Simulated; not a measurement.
GaBi:

```
Ga Bi
1.0
     0.00000    2.99922    2.99922
     2.99922    0.00000    2.99922
     2.99922    2.99922    0.00000
Ga Bi
1 1
Direct
  0.00000 0.00000 0.00000
  0.50000 0.50000 0.50000
```

The cell was built by a generator and needn't be a form met in nature.

* Program: an electronic-structure code
* Task: relaxation of cell and atoms
* Functional: LDA
* Potentials or basis: built-in PAW
* Cutoff: 420 eV (not typed: the program's choice for these potentials)
* k mesh: 8 × 8 × 8
* Occupations: fermi-dirac, width 0.05 eV
* Spin: no spin polarisation

At the start: volume 26.98 Å³/atom.

Task: Where does the relaxation end?

Result: It ends after 5 steps and the volume is 24.76 Å³/atom (-8.2 %); space group Fm-3m (No. 225, to 0.05 Å).

The path:
```
step  energy change (eV)  largest force (eV/Å)  volume (Å³)
   1              0.0000                0.0000        53.96
   2             -0.0533                0.0000        47.75
   3             -0.0654                0.0000        49.81
   4             -0.0658                0.0000        49.53
   5             -0.0651                0.0000        49.53
```

Final structure:
```
Ga Bi
1.0
     0.00000    2.91479    2.91479
     2.91479    0.00000    2.91479
     2.91479    2.91479    0.00000
Ga Bi
1 1
Cartesian
  0.0000 0.0000 0.0000
  2.9148 2.9148 2.9148
```

Caveat: the plane-wave basis is chosen anew once the cell has moved, so the energies of steps on either side of that aren't comparable; the PAW data sets come from PBE, with cores solved anew for the run's functional, which leaves a small shift of forces and pressure.

Timing: a run of the LDA cell relaxation behind this (2 atoms in its input) needed 6.7 s on 2 threads of Intel Xeon Platinum 8259CL (Skylake/Cascade Lake), with a peak memory of 0.41 GiB. Command: `dft run input.yaml --threads 2 --pin off --max-ram 5632MiB --backend cpu --events-out ev --progress --plain --runs-dir out`. The host was shared with other jobs. The program was a development build.
